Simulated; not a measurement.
Level of theory: DFT PBE+D3(BJ), scalar-relativistic, plane waves, PAW. The final run on the 4-atom cell used 420 eV, a Γ-centred 12×12×1 mesh, 0.02 eV smearing and no spin polarisation.

Energies over the elements count from the elements' standard structures at the same level, with no fitted energy shifts.

**Question.** Give a relaxed trial structure of a two-dimensional semiconductor with formula GeS, with a gap near 1.9 eV, a formation energy near −0.19 eV/atom and about 2.6 Å² per atom, in a cell of 4 atoms.

**Answer.** GeS, layer group p-3m1 (No. 72). This is a two-dimensional sheet: the third axis spans vacuum and isn't periodic. Ge at height 0.00 Å has 3 S at 2.42 Å; S at height 1.36 Å has 3 Ge at 2.42 Å.

```cif
data_structure
_symmetry_space_group_name_H-M 'P 1'
_symmetry_Int_Tables_number 1
_cell_length_a 3.4737
_cell_length_b 3.4737
_cell_length_c 35.4562
_cell_angle_alpha 90.000
_cell_angle_beta 90.000
_cell_angle_gamma 120.000
_cell_volume 370.53
loop_
_atom_site_label
_atom_site_type_symbol
_atom_site_fract_x
_atom_site_fract_y
_atom_site_fract_z
_atom_site_occupancy
Ge1 Ge 0.00000 0.00000 0.19997 1
Ge2 Ge 0.00000 0.00000 0.36410 1
S1 S 0.33333 0.66667 0.23833 1
S2 S 0.66667 0.33333 0.32575 1
```

| Property | Result |
| --- | --- |
| Area per atom | 2.61 Å² |
| Thickness between the outermost nuclei | 5.82 Å |
| Energy over the elements | −0.193 eV/atom |
| Gap on the 12×12×1 mesh of the 4-atom cell | 1.92 eV |

It was reached by relaxing an invented guess, and it needn't be the stable form of this composition. Other answers may fit too; this one was computed.

Kohn–Sham gaps at this level usually fall short of measured ones. Symmetry constrained the relaxation, so the result can be a saddle point.

Wall-clock times with 4 atoms in the input, where recorded: PBE+D3(BJ) single point, 3.9 s; PBE+D3(BJ) cell relaxation (2 runs), 20 to 45 s each. They ran on one thread of Arm Neoverse V2. Launch command: `dft run input.yaml --threads 1 --pin off --max-ram 2560MiB --backend cpu --events-out ev --progress --plain --runs-dir out`. Each time covers all that its run computed. The hosts were shared with other jobs. The program was a development build.
